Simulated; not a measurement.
Convergence notes, G0W0 on NaInO2 (ordering on rocksalt)

An ordered 4-atom cell of NaInO2 on the rocksalt lattice (R-3m), relaxed with r2SCAN; one-shot G0W0 without spin-orbit coupling. No spin polarisation. The prototype was imposed, so other structures may be more stable.

```cif
data_structure
_symmetry_space_group_name_H-M 'R-3m:H'
_symmetry_Int_Tables_number 166
_cell_length_a 3.2408
_cell_length_b 3.2408
_cell_length_c 16.3156
_cell_angle_alpha 90.000
_cell_angle_beta 90.000
_cell_angle_gamma 120.000
_cell_volume 148.40
loop_
_atom_site_label
_atom_site_type_symbol
_atom_site_symmetry_multiplicity
_atom_site_Wyckoff_symbol
_atom_site_fract_x
_atom_site_fract_y
_atom_site_fract_z
_atom_site_occupancy
Na1 Na 3 a 0.00000 0.00000 0.00000 1
In1 In 3 b 0.66667 0.33333 0.83333 1
O1 O 6 c 0.33333 0.66667 0.90479 1
```

Gaps are read over the mesh points alone. G0W0 values are finite-basis, finite-mesh values.
```tsv
start	potentials	frequency model	mesh	empty bands	screening cutoff (eV)	Kohn-Sham gap (eV)	G0W0 gap (eV)	rough cost
PBE	PAW	contour deformation	4×4×4	80	80	2.12	3.34	50 core-seconds
PBE	PAW	contour deformation	4×4×4	186	140	2.12	3.49	2.6 core-minutes
PBE	PAW	contour deformation	4×4×4	341	210	2.12	3.58	8 core-minutes
HSE06	PAW	contour deformation	4×4×4	186	140	3.60	4.34	5 core-minutes
LDA	PAW	contour deformation	4×4×4	186	140	1.98	3.50	2.6 core-minutes
r2SCAN	PAW	contour deformation	4×4×4	186	140	2.68	3.87	2.6 core-minutes
PBE	PAW	Godby-Needs pole	4×4×4	186	140	2.12	3.50	3 core-minutes
PBE	PAW	contour deformation	8×8×8	80	80	2.13	3.34	40 core-minutes
PBE	norm-conserving	contour deformation	4×4×4	186	140	2.12	3.53	7 core-minutes
```

G0W0 moves the gap on the mesh from 2.12 eV (PBE) to 3.58 eV (T to Γ). Renormalisation factors Z lie between 0.73 and 0.82.

Raising bands and cutoff together moves the gap by +0.15 eV (80 to 140 eV), then +0.09 eV (140 to 210 eV); the last step is still large, so the basis limit isn't reached. Starting from HSE06 (3.60 eV against PBE's 2.12 eV) gives 4.34 eV, +0.85 eV from G0W0@PBE at the same screening cutoff. Starting from LDA (1.98 eV against PBE's 2.12 eV) gives 3.50 eV, +0.01 eV from G0W0@PBE at the same screening cutoff. Starting from r2SCAN (2.68 eV against PBE's 2.12 eV) gives 3.87 eV, +0.38 eV from G0W0@PBE at the same screening cutoff. The Godby-Needs plasmon pole differs from contour deformation by +0.01 eV. An 8×8×8 mesh in place of 4×4×4 changes the opening over PBE by -0.01 eV (the gap on the mesh by 0.00 eV). Norm-conserving potentials (wave cutoff 1240 eV against 420 eV) shift the quasiparticle gap by +0.04 eV and the PBE gap by 0.00 eV. r2SCAN runs take a wave cutoff of 500 eV.

With a shallow d shell on the cation, G0W0 converges slowly in bands and cutoff, so these values are in doubt.

Hardware used for the timed runs behind this: 2 threads of Arm Neoverse V2. The hosts were shared with other jobs. The program was a development build.
